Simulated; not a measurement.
**Two states of Ba₂YbFeO₆**

```
CELL_PARAMETERS angstrom
2.96675 3.01736 4.23700
2.96989 -2.99668 4.23700
5.98545 0.00000 0.00000
ATOMIC_POSITIONS crystal
Yb 0.50000 0.50000 0.00000
O 0.20700 0.74900 0.29600
O 0.79300 0.25100 0.70400
O 0.80300 0.24700 0.23600
O 0.19700 0.75300 0.76400
Ba 0.75200 0.74000 0.25800
Ba 0.24800 0.26000 0.74200
Fe 0.00000 0.00000 0.50000
O 0.26200 0.18800 0.27800
O 0.73800 0.81200 0.72200
```

Single point with PBE, with U_eff = 4.36 eV on Fe d, U_eff = 3.72 eV on Yb f (all-electron-ortho-atomic projectors). Cutoff 420 eV, PAW datasets, 4×4×4 (shifted by 0.5, 0, 0 steps) k mesh, cold filling (width 0.0102 eV).

State A: Yb1 up, Fe8 up (collinear spin). State B: Yb1 up, Fe8 down (collinear spin).

Q: Which state is lower, and how do they differ?

A: They are level within 1 meV an atom.

```
state  free energy (meV/atom)  largest moment in a small sphere (μB)  net moment (μB/cell)  gap on mesh (eV)  pressure (GPa)  largest force (eV/Å)
    A                     0.0                                   2.97                  4.00              0.24            -8.3                  0.68
    B                     0.7                                   2.97                  2.00              0.14            -8.3                  0.68
```

Origin: a known structure type with other elements, at an estimated volume, so it need not be a known compound. Caveats: an odd or shifted mesh can miss the band edges, so this level's true gap may be smaller; gaps of Fe, Co and Ni magnets come out low on these datasets.

Time and hardware: of two timed runs behind this (inputs of 10 atoms), the shorter took 45 s of wall time and the longer 47 s, on 2 threads (processor not recorded). Launch command: `dft run input.yaml --threads 2 --pin off --max-ram 5120MiB --backend cpu --events-out ev --progress --plain --runs-dir out`. The program was a development build.
